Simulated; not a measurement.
Computed with DFT PBE, scalar-relativistic, plane waves, PAW. All cells share a 420 eV cutoff and Γ-centred k meshes spaced at most about 0.3 Å⁻¹ (about 0.25 or finer for metals, 2π included). No spin polarisation.

Temperature and zero-point effects are left out.

Compare these two cells of Si₂P, each relaxed at this level.

A.

```yaml
crystal:
  lattice:
    - [3.47619, 0.00000, 0.00000]
    - [-1.73809, 3.01047, 0.00000]
    - [0.00000, 0.00000, 4.50168]
  atoms:
    - { symbol: Si, position: [0.66667, 0.33333, 0.82319] }
    - { symbol: Si, position: [0.33333, 0.66667, 0.17681] }
    - { symbol: P, position: [0.00000, 0.00000, 0.50000] }
```

B.

```yaml
crystal:
  lattice:
    - [3.44384, 0.00000, 0.00000]
    - [0.00000, 3.44384, 0.00000]
    - [0.00000, 0.00000, 8.33174]
  atoms:
    - { symbol: Si, position: [0.00000, 0.00000, 0.00000] }
    - { symbol: Si, position: [0.50000, 0.50000, 0.00000] }
    - { symbol: Si, position: [0.00000, 0.50000, 0.35234] }
    - { symbol: Si, position: [0.50000, 0.00000, 0.64766] }
    - { symbol: P, position: [0.00000, 0.50000, 0.63969] }
    - { symbol: P, position: [0.50000, 0.00000, 0.36031] }
```

Question: Which form is favoured at zero pressure, and by what margin per atom?

Answer: A is lower, by 150 meV/atom. A has the anti-cadmium iodide type, space group P-3m1 (No. 164), 15.7 Å³/atom and no gap on its mesh; B has space group P4/nmm (No. 129), 16.5 Å³/atom and no gap. Counting P atoms around Si (those within 1.25 times the shortest such distance or 1.15 times the sum of covalent radii; the shortest distance is added where it is long for a bond; a slash parts the counts of unlike sites), A has Si 3 and B has Si 4 from 3.5 Å/5. B holds Si–Si nets (shortest 2.44 Å); in A the shortest Si–Si distance is 2.56 Å, near bonding range too. Even the lower one lies +0.18 eV/atom against the reference forms of the elements (uncorrected), so neither is stable at this level. In A, Si is surrounded by 3 P at 2.48 Å and 3 Si at 2.56 Å; around P lie 6 Si at 2.48 Å. In B, Si on a site of symmetry -4m2 is surrounded by 4 Si at 2.44 Å; Si on a site of symmetry 4mm is surrounded by 5 P at 2.39–2.44 Å; around P lie 5 Si at 2.39–2.44 Å. Both come from invented guesses. The lowest form computed isn't among them: it has space group P-3m1 (No. 164), 22.4 Å³/atom and lies 243 meV/atom below the best shown.

No dispersion correction is applied, so the spacing and binding between layers, chains or molecules are poorly described (P4/nmm), and this can change margins and order among such cells. In P-3m1 an odd number of electrons in the primitive cell allows no gap without spin; a larger cell or a magnetic state could open one. Cells relaxed within their symmetry can be saddle points. Some types were kept out of the candidates beforehand, so the set may lack a known form.
